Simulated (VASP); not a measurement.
## CsH in VASP 6.6.1, single-point calculation

INCAR

```
NSW = 0
LCHARG = .FALSE.
SIGMA = 0.02
ISIF = 2
ISMEAR = -1
MAGMOM = 3 -3
PREC = Accurate
LASPH = .TRUE.
ENCUT = 520
METAGGA = RSCAN
NBANDS = 12
LWAVE = .FALSE.
IBRION = -1
ISPIN = 2
LREAL = .FALSE.
EDIFF = 1E-7
NELM = 94
```

KPOINTS

```
KPOINTS created by Atomic Simulation Environment
0
Gamma
6 6 6
0 0 0
```

POSCAR

```
Cs H
 1.0000000000000000
    -0.0533596659000000    3.4418149541999998    3.4418149541999998
     3.4418149541999998   -0.0533596659000000    3.4418149541999998
     3.4418149541999998    3.4418149541999998   -0.0533596659000000
 Cs  H
   1   1
Cartesian
 -0.0103699517985248 -0.0103699517985248 -0.0103699517985248
  1.7179375124235250  1.7179375124235250  1.7179375124235248
```

The recommended PBE PAW datasets give the neutral cell 10 valence electrons.

Command

```
mpirun -np 1 vasp_std
```

**Question.** How does this run end, and what does it give?

**Answer.** It converged. Results: pressure 0.2 GPa; magnetic moment of the cell 0.00 μB.

OSZICAR

```
N       E                     dE             d eps       ncg     rms          rms(c)
DAV:   1    -0.529569142348E+01   -0.52957E+01   -0.38672E+03  1536   0.665E+02
DAV:   2    -0.536462398137E+02   -0.48351E+02   -0.45667E+02  1948   0.108E+02
DAV:   3    -0.581944133798E+02   -0.45482E+01   -0.45415E+01  1956   0.369E+01
DAV:   4    -0.582384271577E+02   -0.44014E-01   -0.44010E-01  1768   0.431E+00
DAV:   5    -0.582386574358E+02   -0.23028E-03   -0.23028E-03  1960   0.321E-01    0.140E+01
DAV:   6    -0.502985653696E+02    0.79401E+01   -0.10060E+01  1616   0.197E+01    0.327E+00
DAV:   7    -0.507841622465E+02   -0.48560E+00   -0.22203E+00  1708   0.795E+00    0.175E+00
DAV:   8    -0.507979774492E+02   -0.13815E-01   -0.29903E-01  1784   0.344E+00    0.134E+00
DAV:   9    -0.508012832655E+02   -0.33058E-02   -0.55484E-02  1636   0.165E+00    0.605E-01
DAV:  10    -0.508124043735E+02   -0.11121E-01   -0.13740E-02  1712   0.760E-01    0.358E-01
DAV:  11    -0.508195100986E+02   -0.71057E-02   -0.53324E-03  1552   0.600E-01    0.992E-02
DAV:  12    -0.508202219498E+02   -0.71185E-03   -0.23849E-03  1656   0.343E-01    0.389E-02
DAV:  13    -0.508202313915E+02   -0.94417E-05   -0.11958E-04  1832   0.716E-02    0.170E-02
DAV:  14    -0.508202905149E+02   -0.59123E-04   -0.10044E-04  1696   0.671E-02    0.779E-03
DAV:  15    -0.508202856975E+02    0.48175E-05   -0.21164E-05  1572   0.445E-02    0.280E-03
DAV:  16    -0.508202852756E+02    0.42183E-06   -0.55916E-06  1628   0.245E-02    0.131E-03
DAV:  17    -0.508202847404E+02    0.53529E-06   -0.13879E-06  1688   0.127E-02    0.397E-04
DAV:  18    -0.508202847665E+02   -0.26143E-07   -0.50987E-07  1588   0.777E-03
   1 F= -.50820285E+02 E0= -.50820285E+02  d E =-.256845E-10  mag=     0.0000
```

On sound settings PBE gives a gap of 2.87 eV on its mesh and a pressure of 0.2 GPa for the intended cell.

Run time: the VASP run behind this (2 atoms in its input) took 3.1 min (wall time) on one MPI rank of Intel Xeon Platinum 8488C. The host was shared with other jobs, which can slow a run.
